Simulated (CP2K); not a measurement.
## SnS under changes of volume

One of the cells (22.789 Å³/atom); the others are scaled copies at fixed shape and fractional positions:

```xyz
2
Lattice="3.5829 0.0000 0.0000 -0.6678 3.5201 0.0000 0.0000 0.0000 3.6138" Properties=species:S:1:pos:R:3 pbc="T T T"
Sn    0.0000    0.0000    0.0000
S     1.4576    1.7601    1.8069
```

The cell was built by a generator and needn't be a form met in nature.

| Item | Value |
| --- | --- |
| Program | CP2K 2026.2 |
| Functional | PBE |
| Potentials or basis | POTENTIAL_UZH Sn GTH-PBE-q4, S GTH-PBE-q6; TZVP-MOLOPT-PBE-GTH basis |
| Density cutoff | 6123 eV |
| k mesh | 8 × 8 × 7 |
| Occupations | fermi-dirac, width 0.05 eV |
| Spin | no spin polarisation |

```csv
volume (Å³/atom),energy over the lowest point (meV/atom),pressure (GPa)
21.422,?,?
21.877,19.91,4.2
22.333,9.66,2.9
22.789,3.06,1.6
23.245,0.00,0.5
23.700,0.13,-0.6
24.156,3.06,-1.5
```

What does the run at 21.422 Å³/atom give?

Energy over the lowest point 34.05 meV/atom; pressure 5.7 GPa.

Worked out: A Birch-Murnaghan fit of order 3 (a polynomial in V^(-2/3)) to the other rows has its minimum at 23.46 Å³/atom with B0 = V·E''(V) = 55 GPa and B' = 3.5 at fixed shape and positions, which overstates the stiffness. It gives 34.30 meV/atom at 21.422 Å³/atom, against the run's 34.05, and -dE/dV = 5.8 GPa, against 5.7.

Energies are extrapolated to zero smearing.

Caveats: the basis of atomic orbitals isn't converged, which shifts pressures, moduli and gaps.

Run times: 7 timed runs behind this (PBE single point; inputs of 2 atoms) took 17 to 30 s of wall time each (median 28 s), on one thread of Arm Neoverse N1. Launch command: `OMP_NUM_THREADS=1 cp2k.psmp -i sns_eos.inp -o sns_eos.out`. The hosts were shared with other jobs, which can slow a run.
